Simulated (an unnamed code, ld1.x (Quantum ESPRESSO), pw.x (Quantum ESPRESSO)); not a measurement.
Equation-of-state test of one TM potential (Pt (Z = 78))

platinum, norm-conserving Troullier–Martins (Kleinman–Bylander form), made with ld1.x (Quantum ESPRESSO) 7.5 (PBE, scalar-relativistic). Core [Xe] 4f14, reference 5d9 6s0.5 6p0.5. Waves: 6s (bound): rc 2.45 bohr; 5d (bound): rc 1.50 bohr; 6p (bound): rc 2.60 bohr. Local part: the p channel. Core correction: Bessel-smoothed model core inside 1.40 bohr.

Crystal test: fcc Pt in pw.x 7.5, no spin, 14³ k-points, Fermi–Dirac smearing 0.01 Ry, cutoffs 85/340 Ry. The reference is all-electron LAPW (unnamed code) with the same functional, mesh and smearing; V0 and B0 come from Birch–Murnaghan fits to the pressures at five volumes. Errors are pseudo minus all-electron; Δ is the rms difference of the E(V) curves that follow from these fits, minima aligned, over ±6 % about the mean V0. Mesh and smearing are coarse, so the numbers serve the comparison and aren't converged zero-temperature values; the lattice is a test structure that the element need not adopt.

```json
{"V (Å³/atom)": "14.858", "P all-electron (GPa)": "15.18", "P pseudo (GPa)": "48.87"}
{"V (Å³/atom)": "15.249", "P all-electron (GPa)": "7.27", "P pseudo (GPa)": "37.28"}
{"V (Å³/atom)": "15.640", "P all-electron (GPa)": "0.53", "P pseudo (GPa)": "27.34"}
{"V (Å³/atom)": "16.031", "P all-electron (GPa)": "-5.20", "P pseudo (GPa)": "18.81"}
{"V (Å³/atom)": "16.422", "P all-electron (GPa)": "-10.06", "P pseudo (GPa)": "11.50"}
```

All-electron: a0 = 3.973 Å (V0 = 15.67 Å³/atom), B0 = 245.3 GPa.

Pseudopotential: mean pressure error (GPa): +27.22. The pressure does not cross zero within the volumes sampled, so no fit is given. This is a poor potential for the solid.

At the middle volume, how do free energy and pressure move when the wave cutoff is lowered (ecutrho kept at four times it)?

| cutoff (Ry) | shift of F (meV/atom) | shift of P (GPa) |
| --- | --- | --- |
| 38 | +181.5 | -12.64 |
| 51 | +62.8 | -0.23 |
| 68 | +16.6 | -0.94 |

Input at the middle volume:

```
&control
  calculation='scf', prefix='x', pseudo_dir='./', outdir='./tmp', tstress=.true., disk_io='low'
/
&system
  ibrav=0, nat=1, ntyp=1, ecutwfc=85, ecutrho=340, nbnd=12,
  occupations='smearing', smearing='fd', degauss=0.01
/
&electrons
  conv_thr=1e-09, mixing_beta=0.4, electron_maxstep=70
/
ATOMIC_SPECIES
Pt 1.0 Pt.UPF
CELL_PARAMETERS angstrom
  0.00000000 1.98488607 1.98488607
  1.98488607 0.00000000 1.98488607
  1.98488607 1.98488607 0.00000000
ATOMIC_POSITIONS crystal
Pt 0.0000 0.0000 0.0000
K_POINTS automatic
14 14 14 0 0 0
```

```bash
pw.x < Pt.scf.in > Pt.scf.out
```

Lines of the output:

```
Message from routine setup:
     using ibrav=0 with symmetry is DISCOURAGED, use correct ibrav instead
     lattice parameter (alat)  =       5.3046  a.u.
     unit-cell volume          =     105.5440 (a.u.)^3
     number of electrons       =        10.00
     number of Kohn-Sham states=           12
     kinetic-energy cutoff     =      85.0000  Ry
     charge density cutoff     =     340.0000  Ry
     scf convergence threshold =      1.0E-09
     Exchange-correlation= PBE
     number of k points=   104  Fermi-Dirac smearing, width (Ry)=  0.0100
     iteration #  1     ecut=    85.00 Ry     beta= 0.40
     total energy              =     -82.06781665 Ry
     estimated scf accuracy    <       0.10439788 Ry
     iteration #  2     ecut=    85.00 Ry     beta= 0.40
     total energy              =     -82.07842879 Ry
     estimated scf accuracy    <       0.00460493 Ry
     iteration #  3     ecut=    85.00 Ry     beta= 0.40
     total energy              =     -82.07928135 Ry
     estimated scf accuracy    <       0.00010362 Ry
     iteration #  4     ecut=    85.00 Ry     beta= 0.40
     total energy              =     -82.07928485 Ry
     estimated scf accuracy    <       0.00000411 Ry
     iteration #  5     ecut=    85.00 Ry     beta= 0.40
     total energy              =     -82.07928544 Ry
     estimated scf accuracy    <       0.00000007 Ry
     iteration #  6     ecut=    85.00 Ry     beta= 0.40
     the Fermi energy is    17.0769 ev
!    total energy              =     -82.07928544 Ry
     estimated scf accuracy    <          1.3E-10 Ry
     smearing contrib. (-TS)   =      -0.00670549 Ry
     The total energy is F=E-TS. E is the sum of the following terms:
     one-electron contribution =      16.19229240 Ry
     hartree contribution      =       4.31949041 Ry
     xc contribution           =     -41.46739082 Ry
     ewald contribution        =     -61.11697194 Ry
     convergence has been achieved in   6 iterations
          total   stress  (Ry/bohr**3)                   (kbar)     P=      273.38
```

The run at the middle volume (104 k-points, 6 iterations) took about 8.4 s on one core of a shared host (Neoverse-V2, 96 threads, 742 GiB, load 49).
